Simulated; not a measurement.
Space group Pmm2 (No. 25). a = 3.917 Å, b = 7.876 Å, c = 5.574 Å, α = 90.00°, β = 90.00°, γ = 90.00°
```json
{"atom": "Zn", "site": "2h", "symmetry": "m..", "x": "0.5000", "y": "0.2595", "z": "0.4995"}
{"atom": "Zn", "site": "1b", "symmetry": "mm2", "x": "0.0000", "y": "0.5000", "z": "0.9990"}
{"atom": "Cd", "site": "1a", "symmetry": "mm2", "x": "0.0000", "y": "0.0000", "z": "0.9981"}
{"atom": "S", "site": "1c", "symmetry": "mm2", "x": "0.5000", "y": "0.0000", "z": "0.2864"}
{"atom": "S", "site": "2g", "symmetry": "m..", "x": "0.0000", "y": "0.2651", "z": "0.7380"}
{"atom": "S", "site": "1d", "symmetry": "mm2", "x": "0.5000", "y": "0.5000", "z": "0.2414"}
```

Equation of state of this Zn3CdS4 structure (not necessarily the ground state), with shape and atoms relaxed at each volume where symmetry leaves them free. The calculation used DFT PBE, scalar-relativistic, plane waves, PAW.

Plane waves to 420 eV, a k mesh through Γ of 8×4×6 on the computed 8-atom cell and Gaussian smearing (0.02 eV); no spin polarisation.

```tsv
V (Å³/atom)	E − E(largest V) (meV/atom)	P (GPa)	gap on mesh (eV)
18.918	42.31	10.98	2.08
19.562	5.27	7.52	1.96
20.207	-18.94	4.59	1.85
20.852	-32.27	2.11	1.74
21.497	-36.39	0.00	1.64
22.142	-32.70	-1.79	1.54
22.787	-22.37	-3.30	1.44
23.647	0.00	-4.97	1.31
```

**Question.** Fit a third-order Birch–Murnaghan equation, E = E0 + (9V0B0/16)·[(x − 1)³B0' + (x − 1)²(6 − 4x)] with x = (V0/V)^(2/3), to E(V).

**Answer.** V0 = 21.50 Å³/atom, B0 = 65 GPa, B0' = 4.5.

The cell was found from a structure generator's guess, not taken from experiment.

One of the runs behind this, the PBE cell relaxation (8 atoms in its input), needed 14 s of wall time on 4 threads of Intel Xeon 6975P-C (Granite Rapids), with a peak memory of 0.79 GiB. Launch command: `dft run input.yaml --threads 4 --pin off --max-ram 8192MiB --backend cpu --events-out ev --progress --plain --runs-dir out`. The host was shared with other jobs. The program was a development build.
